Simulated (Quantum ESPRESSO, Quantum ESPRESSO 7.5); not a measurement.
## graphene, 1 layer: cutoff convergence

Which setting serves for graphene, 1 layer? The runs below step through one kind of setting.

Calculated with Quantum ESPRESSO 7.5; plane-wave DFT, PBE, GBRV ultrasoft pseudopotentials.

### 1. Starting point

The cell holds 2 atoms: 2 C. Its edges and angles: a = 2.467 Å, b = 2.467 Å, c = 17.000 Å, α = 90.0°, β = 90.0°, γ = 120.0°. It derives from C. Vacuum lies along c.

Structure file:

```cif
data_structure
_symmetry_space_group_name_H-M 'P 1'
_symmetry_Int_Tables_number 1
_cell_length_a 2.4670
_cell_length_b 2.4670
_cell_length_c 17.0000
_cell_angle_alpha 90.000
_cell_angle_beta 90.000
_cell_angle_gamma 120.000
_cell_volume 89.60
loop_
_atom_site_label
_atom_site_type_symbol
_atom_site_fract_x
_atom_site_fract_y
_atom_site_fract_z
_atom_site_occupancy
C1 C 0.66667 0.33333 0.00000 1
C2 C 0.33333 0.66667 0.00000 1
```

### 2. SCF with pw.x: ecutwfc 60 Ry, ecutrho 300 Ry

The first run is the reference of the series.

c0.in

```
&control
  prefix = 'c0'
  outdir = './out'
  pseudo_dir = './pseudo'
  calculation = 'scf'
  tprnfor = .true.
/
&system
  ibrav = 0
  nat = 2
  ntyp = 1
  ecutwfc = 60
  ecutrho = 300
  occupations = 'smearing'
  smearing = 'fd'
  degauss = 0.004
  assume_isolated = 'esm'
  esm_bc = 'bc1'
/
&electrons
  conv_thr = 1e-07
  mixing_beta = 0.4
  electron_maxstep = 120
  mixing_mode = 'local-TF'
/
ATOMIC_SPECIES
  C   12.0110  c_pbe_v1.2.uspp.F.UPF
CELL_PARAMETERS angstrom
  2.46700000000000 0.00000000000000 0.00000000000000
  -1.23350000000000 2.13648467113621 0.00000000000000
  0.00000000000000 0.00000000000000 17.00000000000000
ATOMIC_POSITIONS crystal
  C   0.666666666667 0.333333333333 0.000000000000
  C   0.333333333333 0.666666666667 0.000000000000
K_POINTS automatic
  12 12 1 0 0 0
```

Command:

```
> OMP_NUM_THREADS=1 mpirun -n 4 pw.x -nk 4 -in c0.in > c0.out
```

The program printed:

```text
Program PWSCF v.7.5 starts
[citation notice left out]

     Parallel version (MPI & OpenMP), running on       4 processor cores
     Number of MPI processes:                 4
     Threads/MPI process:                     1

     MPI processes distributed on     1 nodes
[...]
Current dimensions of program PWSCF are:
     Max number of different atomic species (ntypx) = 10
     Max number of k-points (npk) =  40000
     Max angular momentum in pseudopotentials (lmaxx) =  4
     Message from routine setup:
     using ibrav=0 with symmetry is DISCOURAGED, use correct ibrav instead

     K-points division:     npool     =       4
     Subspace diagonalization in iterative solution of the eigenvalue problem:
     a serial algorithm will be used

     G-vector sticks info
     --------------------
     sticks:   dense  smooth     PW     G-vecs:    dense   smooth      PW
     Sum         439     361    109                52971    38067    6557

     Using Slab Decomposition

     bravais-lattice index     =            0
     lattice parameter (alat)  =       4.6620  a.u.
     unit-cell volume          =     604.6645 (a.u.)^3
     number of atoms/cell      =            2
     number of atomic types    =            1
     number of electrons       =         8.00
     number of Kohn-Sham states=            8
     kinetic-energy cutoff     =      60.0000  Ry
     charge density cutoff     =     300.0000  Ry
     scf convergence threshold =      1.0E-07
     mixing beta               =       0.4000
     number of iterations used =            8  local-TF  mixing
     Exchange-correlation= SLA  PW   PBE  PBE
                           (   1   4   3   4   0   0   0)

     Effective Screening Medium Method
     =================================
     Boundary Conditions: Vacuum-Slab-Vacuum
     total charge in unit cell        =   0.0000
     grid points for fit at edges     =        4

     celldm(1)=   4.661954  celldm(2)=   0.000000  celldm(3)=   0.000000
     celldm(4)=   0.000000  celldm(5)=   0.000000  celldm(6)=   0.000000

     crystal axes: (cart. coord. in units of alat)
               a(1) = (   1.000000   0.000000   0.000000 )
               a(2) = (  -0.500000   0.866025   0.000000 )
               a(3) = (   0.000000   0.000000   6.890961 )

     reciprocal axes: (cart. coord. in units 2 pi/alat)
               b(1) = (  1.000000  0.577350 -0.000000 )
               b(2) = (  0.000000  1.154701  0.000000 )
               b(3) = (  0.000000 -0.000000  0.145118 )

     PseudoPot. # 1 for C  read from file:
     ./pseudo/c_pbe_v1.2.uspp.F.UPF
     Pseudo is Ultrasoft + core correction, Zval =  4.0
     Generated by new atomic code, or converted to UPF format
     Using radial grid of  721 points,  4 beta functions with:
                l(1) =   0
                l(2) =   0
                l(3) =   1
                l(4) =   1
     Q(r) pseudized with  8 coefficients,  rinner =    1.100   1.100   1.100

     atomic species   valence    mass     pseudopotential
     C                 4.00    12.01100     C ( 1.00)

     24 Sym. Ops., with inversion, found

   Cartesian axes

     site n.     atom                  positions (alat units)
         1        C      tau(   1) = (   0.5000000   0.2886751   0.0000000  )
         2        C      tau(   2) = (  -0.0000000   0.5773503   0.0000000  )

     number of k points=    19  Fermi-Dirac smearing, width (Ry)=  0.0040
                       cart. coord. in units 2pi/alat
        k(    1) = (   0.0000000   0.0000000   0.0000000), wk =   0.0138889
        k(    2) = (   0.0000000   0.0962250   0.0000000), wk =   0.0833333
        k(    3) = (   0.0000000   0.1924501   0.0000000), wk =   0.0833333
        k(    4) = (   0.0000000   0.2886751   0.0000000), wk =   0.0833333
        k(    5) = (   0.0000000   0.3849002   0.0000000), wk =   0.0833333
        k(    6) = (   0.0000000   0.4811252   0.0000000), wk =   0.0833333
        k(    7) = (   0.0000000  -0.5773503   0.0000000), wk =   0.0416667
        k(    8) = (   0.0833333   0.1443376   0.0000000), wk =   0.0833333
        k(    9) = (   0.0833333   0.2405626   0.0000000), wk =   0.1666667
        k(   10) = (   0.0833333   0.3367877   0.0000000), wk =   0.1666667
[...]
k(   19) = (   0.3333333   0.5773503   0.0000000), wk =   0.0277778

     Dense  grid:    52971 G-vectors     FFT dimensions: (  25,  25, 180)

     Smooth grid:    38067 G-vectors     FFT dimensions: (  24,  24, 160)

     Estimated max dynamical RAM per process >      57.20 MB

     Estimated total dynamical RAM >     189.98 MB

     Initial potential from superposition of free atoms

     starting charge       7.9999, renormalised to       8.0000

     negative rho (up, down):  9.328E-05 0.000E+00
     Starting wfcs are    8 randomized atomic wfcs

     total cpu time spent up to now is        0.4 secs

     per-process dynamical memory:    30.5 Mb

     Self-consistent Calculation

     iteration #  1     ecut=    60.00 Ry     beta= 0.40
     Davidson diagonalization with overlap
     ethr =  1.00E-02,  avg # of iterations =  4.8

     total cpu time spent up to now is        1.1 secs

     total energy              =     -22.99918982 Ry
     estimated scf accuracy    <       0.11219902 Ry

     iteration #  2     ecut=    60.00 Ry     beta= 0.40
[...]
total energy              =     -22.99586580 Ry
     estimated scf accuracy    <       0.09846235 Ry

     iteration #  3     ecut=    60.00 Ry     beta= 0.40
[...]
total energy              =     -22.98300700 Ry
     estimated scf accuracy    <       0.04144354 Ry

     iteration #  4     ecut=    60.00 Ry     beta= 0.40
[...]
total energy              =     -22.98588873 Ry
     estimated scf accuracy    <       0.01489117 Ry

     iteration #  5     ecut=    60.00 Ry     beta= 0.40
[...]
c_bands:  1 eigenvalues not converged
     c_bands:  2 eigenvalues not converged
[...]
total energy              =     -22.98571807 Ry
     estimated scf accuracy    <       0.01427837 Ry

     iteration #  6     ecut=    60.00 Ry     beta= 0.40
[...]
c_bands:  2 eigenvalues not converged
[...]
negative rho (up, down):  3.870E-04 0.000E+00

[...]
total energy              =     -22.98799354 Ry
     estimated scf accuracy    <       0.01343291 Ry

     iteration #  7     ecut=    60.00 Ry     beta= 0.40
[...]
negative rho (up, down):  9.764E-05 0.000E+00

[...]
total energy              =     -22.98874006 Ry
     estimated scf accuracy    <       0.03594367 Ry

     iteration #  8     ecut=    60.00 Ry     beta= 0.40
[...]
negative rho (up, down):  1.170E-05 0.000E+00

[...]
total energy              =     -22.98835038 Ry
     estimated scf accuracy    <       0.02808475 Ry

     iteration #  9     ecut=    60.00 Ry     beta= 0.40
[...]
negative rho (up, down):  3.594E-04 0.000E+00

[...]
total energy              =     -22.98579380 Ry
     estimated scf accuracy    <       0.02159774 Ry

     iteration # 10     ecut=    60.00 Ry     beta= 0.40
[...]
negative rho (up, down):  1.653E-02 0.000E+00

[...]
total energy              =     -22.98489694 Ry
     estimated scf accuracy    <       0.01078662 Ry

     iteration # 11     ecut=    60.00 Ry     beta= 0.40
[...]
c_bands:  2 eigenvalues not converged
     c_bands:  1 eigenvalues not converged
     c_bands:  1 eigenvalues not converged
     c_bands:  1 eigenvalues not converged
     c_bands:  2 eigenvalues not converged
[...]
negative rho (up, down):  1.279E-03 0.000E+00

[...]
total energy              =     -22.98070170 Ry
     estimated scf accuracy    <       0.01375712 Ry

     iteration # 12     ecut=    60.00 Ry     beta= 0.40
[...]
negative rho (up, down):  1.270E-03 0.000E+00

[...]
total energy              =     -22.98108784 Ry
     estimated scf accuracy    <       0.00144291 Ry

     iteration # 13     ecut=    60.00 Ry     beta= 0.40
[...]
c_bands:  1 eigenvalues not converged
[...]
negative rho (up, down):  7.712E-04 0.000E+00

[...]
total energy              =     -22.98112397 Ry
     estimated scf accuracy    <       0.00102344 Ry

     iteration # 14     ecut=    60.00 Ry     beta= 0.40
[...]
c_bands:  1 eigenvalues not converged
[...]
negative rho (up, down):  2.477E-04 0.000E+00

[...]
total energy              =     -22.98129110 Ry
     estimated scf accuracy    <       0.00014293 Ry

     iteration # 15     ecut=    60.00 Ry     beta= 0.40
[...]
c_bands:  1 eigenvalues not converged
     c_bands:  1 eigenvalues not converged
[...]
negative rho (up, down):  2.341E-04 0.000E+00

[...]
total energy              =     -22.98128067 Ry
     estimated scf accuracy    <       0.00015740 Ry

     iteration # 16     ecut=    60.00 Ry     beta= 0.40
[...]
c_bands:  1 eigenvalues not converged
[...]
negative rho (up, down):  2.465E-04 0.000E+00

[...]
total energy              =     -22.98131078 Ry
     estimated scf accuracy    <       0.00001312 Ry

     iteration # 17     ecut=    60.00 Ry     beta= 0.40
[...]
negative rho (up, down):  2.344E-04 0.000E+00

[...]
total energy              =     -22.98133611 Ry
     estimated scf accuracy    <       0.00000128 Ry

     iteration # 18     ecut=    60.00 Ry     beta= 0.40
[...]
negative rho (up, down):  2.355E-04 0.000E+00

[...]
total energy              =     -22.98133868 Ry
     estimated scf accuracy    <       0.00000307 Ry

     iteration # 19     ecut=    60.00 Ry     beta= 0.40
[...]
negative rho (up, down):  2.272E-04 0.000E+00

[...]
total energy              =     -22.98133621 Ry
     estimated scf accuracy    <       0.00000549 Ry

     iteration # 20     ecut=    60.00 Ry     beta= 0.40
[...]
negative rho (up, down):  2.272E-04 0.000E+00

[...]
total energy              =     -22.98133620 Ry
     estimated scf accuracy    <       0.00000088 Ry

     iteration # 21     ecut=    60.00 Ry     beta= 0.40
[...]
negative rho (up, down):  2.222E-04 0.000E+00

[...]
End of self-consistent calculation

          k = 0.0000 0.0000 0.0000 (  4735 PWs)   bands (ev):

   -23.7381 -11.8575  -7.2961  -7.2961  -1.0343  -0.2752  -0.0531   1.4000

          k = 0.0000 0.0962 0.0000 (  4734 PWs)   bands (ev):

   -23.5744 -11.6619  -7.9456  -7.6341  -0.8115  -0.0497   0.1744   1.6238

          k = 0.0000 0.1925 0.0000 (  4752 PWs)   bands (ev):

   -23.0852 -11.0805  -9.5801  -8.4254  -0.1422   0.6261   0.8556   2.2955

          k = 0.0000 0.2887 0.0000 (  4738 PWs)   bands (ev):

   -22.2762 -11.6744 -10.1324  -9.3037   0.9710   1.7383   1.9924   2.9574

          k = 0.0000 0.3849 0.0000 (  4748 PWs)   bands (ev):

   -21.1595 -13.8733 -10.0358  -8.8680   0.6492   2.5181   3.4408   3.6075

          k = 0.0000 0.4811 0.0000 (  4748 PWs)   bands (ev):

   -19.7665 -15.9691 -10.5079  -7.4500  -1.4790   3.2086   4.5295   5.3422

[...]
the Fermi energy is    -4.2518 ev

!    total energy              =     -22.98133722 Ry
     estimated scf accuracy    <       0.00000009 Ry
     smearing contrib. (-TS)   =      -0.00015403 Ry
     internal energy E=F+TS    =     -22.98118319 Ry

     The total energy is F=E-TS. E is the sum of the following terms:
     one-electron contribution =      46.26850490 Ry
     hartree contribution      =     -22.47805734 Ry
     xc contribution           =      -7.26447524 Ry
     ewald contribution        =     -39.50715551 Ry

     convergence has been achieved in  21 iterations

     negative rho (up, down):  2.222E-04 0.000E+00

     Forces acting on atoms (cartesian axes, Ry/au):

     atom    1 type  1   force =    -0.00000000   -0.00000000    0.00000000
     atom    2 type  1   force =     0.00000000    0.00000000   -0.00000000

     Total force =     0.000000     Total SCF correction =     0.000000

[...]
=------------------------------------------------------------------------------=
   JOB DONE.
=------------------------------------------------------------------------------=
```

The job ended after 16 s (4 MPI ranks of Arm Neoverse V1, shared host; peak memory 0.3 GiB).

Read from the output:

```
free energy                                                    : -312.6770 eV
energy at zero smearing                                        : -312.6760 eV
Fermi energy                                                   : -4.252 eV
valence top, on the run's zero                                 : -4.252 eV
conduction bottom, on the run's zero                           : -4.252 eV
gap by band count                                              : 2.22e-8 eV
vacuum line at the lower end of the cell, over the Fermi level : 4.252 eV
vacuum line at the upper end of the cell, over the Fermi level : 4.252 eV
```

Electrostatic potential energy of an electron; zero at the Fermi level. Potential energy, planar mean against z:

```tsv
z (Å)	potential energy, planar mean (eV)
-8	4.25
-7	4.25
-6	4.25
-5	4.25
-4	4.25
-3	4.25
-2	4.18
-1	1.86
0	-28.6
1	1.86
2	4.18
3	4.25
4	4.25
5	4.25
6	4.25
7	4.25
8	4.25
```

The program's own clock; routines nest. Time by routine:

```tsv
routine	wall time (s)	calls
PWSCF	15.12	1
electrons	14.65	1
c_bands	7.69	21
cegterg	5.63	105
h_psi	4.83	776
fftw	4.76	6618
mix_rho	4.69	21
vloc_psi	4.54	776
ffts	3.03	2225
sum_band	1.04	21
v_of_rho	0.84	22
fft	0.4	295
newd	0.33	22
init_run	0.32	1
```

By band count these two levels touch or overlap: there is no gap, and they are no band edges.

The vacuum levels are read from the outermost 0.7 Å of the cell on either side.

The run needed 21 iterations to bring the estimated error under 1e-07 Ry.

Inside the slab this potential holds the local part of the pseudopotentials, which can be repulsive at the nuclei; only its value in the vacuum has a meaning of its own.

### 3. Self-consistent run: ecutwfc 50 Ry, ecutrho 250 Ry

c1.in is the input of step 2 with these lines changed:

```diff
@@ -1,3 +1,3 @@
 &control
-  prefix = 'c0'
+  prefix = 'c1'
   outdir = './out'
@@ -11,4 +11,4 @@
   ntyp = 1
-  ecutwfc = 60
-  ecutrho = 300
+  ecutwfc = 50
+  ecutrho = 250
   occupations = 'smearing'
```

Command:

```
> OMP_NUM_THREADS=1 mpirun -n 4 pw.x -nk 4 -in c1.in > c1.out
```

The program printed:

```text
[banner, memory and clock lines left out]
Program PWSCF v.7.5 starts
[...]
Message from routine setup:
[...]
number of electrons       =         8.00
     number of Kohn-Sham states=            8
     kinetic-energy cutoff     =      50.0000  Ry
     charge density cutoff     =     250.0000  Ry
[...]
number of k points=    19  Fermi-Dirac smearing, width (Ry)=  0.0040
[...]
Dense  grid:    40367 G-vectors     FFT dimensions: (  24,  24, 162)
[...]
negative rho (up, down):  1.599E-04 0.000E+00
     Starting wfcs are    8 randomized atomic wfcs
[...]
negative rho (up, down):  3.275E-07 0.000E+00
[...]
estimated scf accuracy    <       0.12000580 Ry
[...]
estimated scf accuracy    <       0.09723570 Ry
[...]
estimated scf accuracy    <       0.02384804 Ry
[...]
estimated scf accuracy    <       0.01318025 Ry
[...]
negative rho (up, down):  1.554E-07 0.000E+00
[...]
estimated scf accuracy    <       0.01244685 Ry
[...]
negative rho (up, down):  1.103E-04 0.000E+00
[...]
estimated scf accuracy    <       0.01715982 Ry
[...]
negative rho (up, down):  4.057E-05 0.000E+00
[...]
estimated scf accuracy    <       0.02588850 Ry
[...]
negative rho (up, down):  5.811E-05 0.000E+00
[...]
estimated scf accuracy    <       0.01395584 Ry
[...]
negative rho (up, down):  8.453E-04 0.000E+00
[...]
estimated scf accuracy    <       0.00372290 Ry
[...]
negative rho (up, down):  7.105E-04 0.000E+00
[...]
estimated scf accuracy    <       0.00270906 Ry
[...]
negative rho (up, down):  6.255E-04 0.000E+00
[...]
estimated scf accuracy    <       0.00102132 Ry
[...]
negative rho (up, down):  4.984E-04 0.000E+00
[...]
estimated scf accuracy    <       0.00011460 Ry
[...]
negative rho (up, down):  4.416E-04 0.000E+00
[...]
estimated scf accuracy    <       0.00010246 Ry
[...]
negative rho (up, down):  3.470E-04 0.000E+00
[...]
estimated scf accuracy    <       0.00001410 Ry
[...]
negative rho (up, down):  1.471E-04 0.000E+00
[...]
estimated scf accuracy    <       0.00007724 Ry
[...]
negative rho (up, down):  7.252E-05 0.000E+00
[...]
estimated scf accuracy    <       0.00001018 Ry
[...]
negative rho (up, down):  1.714E-05 0.000E+00
[...]
estimated scf accuracy    <       0.00000140 Ry
[...]
negative rho (up, down):  1.606E-05 0.000E+00
[...]
estimated scf accuracy    <       0.00000397 Ry
[...]
negative rho (up, down):  1.511E-05 0.000E+00
[...]
estimated scf accuracy    <       0.00000010 Ry
[...]
negative rho (up, down):  1.455E-05 0.000E+00
[...]
the Fermi energy is    -4.2550 ev
!    total energy              =     -22.98129177 Ry
     estimated scf accuracy    <       0.00000005 Ry
     smearing contrib. (-TS)   =      -0.00015403 Ry
     internal energy E=F+TS    =     -22.98113774 Ry
[...]
one-electron contribution =      46.26870685 Ry
     hartree contribution      =     -22.47825286 Ry
     xc contribution           =      -7.26443621 Ry
     ewald contribution        =     -39.50715551 Ry
     convergence has been achieved in  20 iterations
     negative rho (up, down):  1.455E-05 0.000E+00
[...]
Total force =     0.000000     Total SCF correction =     0.000000
[...]
```

Elapsed: 14 s, on 4 MPI ranks; peak memory 0.27 GiB.

Read from the output:

```
free energy                                                    : -312.6764 eV
energy at zero smearing                                        : -312.6754 eV
Fermi energy                                                   : -4.255 eV
valence top, on the run's zero                                 : -4.255 eV
conduction bottom, on the run's zero                           : -4.255 eV
gap by band count                                              : 7.00e-9 eV
vacuum line at the lower end of the cell, over the Fermi level : 4.255 eV
vacuum line at the upper end of the cell, over the Fermi level : 4.255 eV
```

The program's own clock; routines nest. Time by routine:

```tsv
routine	wall time (s)	calls
PWSCF	13.19	1
electrons	12.79	1
c_bands	6.62	20
cegterg	5.27	100
h_psi	4.56	870
fftw	4.43	6754
mix_rho	4.31	20
vloc_psi	4.3	870
ffts	2.94	2148
sum_band	0.85	20
v_of_rho	0.74	21
fft	0.48	282
init_run	0.27	1
newd	0.23	21
```

By band count these two levels touch or overlap: there is no gap, and they are no band edges.

Counted from each run's own zero (the Fermi level), the vacuum level differs from the first run's by +3 meV.

[end of part 1 of 3]

[Logs are printed without paths, hosts, clocks, repeated set-up lines and the standing remarks that a program may print on its own settings, such as how far it seeks lower states.]

[Hosts, paths, dates, database ids (printed as entryN), source tags and the programs' standing remarks are cut or masked in the printed files.]

[Maps of the electrostatic potential energy from the unnamed code leave out the sawtooth potential of an applied field or a dipole correction, so their vacuum need not be flat; planar profiles and work functions include it.]
